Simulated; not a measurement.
Structures of CuB2: which is lowest?

Plane-wave DFT with scalar-relativistic PAW potentials, cutoff 420 eV, Γ-centred meshes chosen by cell and gap, Gaussian smearing with energies taken to zero width. Every cell was relaxed (cell and atoms) in a run of its own, within the symmetry of its start. Functional: PBE.

Relaxed structures (starts from databases or built by putting these elements on another compound's sites):
A. P6/mmm, 3 atoms in the computed cell, a = 2.982 Å, c = 3.390 Å; sites (symmetry × multiplicity) Cu 6/mmm × 1, B -6m2 × 2; start: built
B. I4/mmm, 3 atoms in the computed cell, a = 4.286 Å, c = 3.186 Å; sites (symmetry × multiplicity) Cu 4/mmm × 2, B -4m2 × 4; start: built
C. C2/m, 3 atoms in the computed cell, a = 5.739 Å, b = 2.621 Å, c = 4.325 Å, β = 122.3°; sites (symmetry × multiplicity) Cu 2/m × 2, B m × 4; start: built
D. I4_1/amd, 6 atoms in the computed cell, a = 3.180 Å, c = 10.080 Å; sites (symmetry × multiplicity) Cu -4m2 × 4, B 2mm. × 8; start: built

Task: Rank them by energy. Could pressure change the order?

Result:
| structure | group | E − E(lowest) (meV/atom) | V (Å³/atom) | gap on mesh (eV) |
| --- | --- | --- | --- | --- |
| C | C2/m | 0.0 | 9.16 | 0.00 |
| A | P6/mmm | 89 | 8.70 | 0.00 |
| D | I4_1/amd | 118 | 8.50 | 0.00 |
| B | I4/mmm | 231 | 9.75 | 0.00 |

C is lowest, 89 meV/atom under A. D is denser by 0.67 Å³/atom, so pressure favours it: ΔE/ΔV, with ΔE in eV and 1 eV/Å³ = 160.2 GPa, gives about 28 GPa for equal enthalpy if both cells were rigid; at such pressures compression changes ΔV much, so this is a scale only. Other structures may lie lower than all of these, and vibrations aren't counted.

Run times: 4 timed runs behind this (PBE cell relaxation; inputs of 3 to 6 atoms) took 16 to 90 s of wall time each, on one thread of Intel Xeon 6975P-C (Granite Rapids). Launch command: `dft run input.yaml --threads 1 --pin off --max-ram 2560MiB --backend cpu --events-out ev --progress --plain --runs-dir out`. The hosts were shared with other jobs. The program was a development build.
